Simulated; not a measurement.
A crystal relaxed with r2SCAN has space group Fm-3m (No. 225) and a = 7.604 Å.

| atom | site | x | y | z |
| --- | --- | --- | --- | --- |
| Na | 8c | 0.2500 | 0.7500 | 0.7500 |
| Na | 4b | 0.5000 | 0.0000 | 0.0000 |
| Xx | 4a | 0.0000 | 0.0000 | 0.0000 |

r2SCAN gives a direct gap of 0.25 eV at Γ. HSE06 gives a direct gap of 0.13 eV at Γ. PBE gives a gap of zero: filled and empty bands touch at Γ. Meshes: r2SCAN 6×6×6, HSE06 4×4×4, PBE 6×6×6.

Task: Which element is Xx?
A. Bi
B. P
C. As
D. N

Result: A. Xx is Bi: Na3Bi, BiF3 type. Around Na lie 4 Na at 3.29 Å and 4 Bi at 3.29 Å; around Na lie 8 Na at 3.29 Å and 6 Bi at 3.80 Å; around Bi lie 14 Na at 3.29–3.80 Å.

No spin polarisation. The prototype was imposed, so other structures may be more stable.

Spin-orbit coupling is left out; in compounds of Pb, Bi, Tl or Hg it can lower a gap by up to about 1 eV, split its edges or invert the bands.

The meshes of the hybrids are coarse, so their gaps aren't converged to the digits shown.

Cost: 6 timed runs behind this (inputs of 4 atoms) needed 1.9 to 55 s of wall time each (median 5.9 s), on 2 threads of Arm Neoverse V1. For example: PBE band structure, 3.2 s; HSE06 single point, 55 s. This isn't a like-for-like benchmark. The hosts were shared with other jobs. The program was a development build.
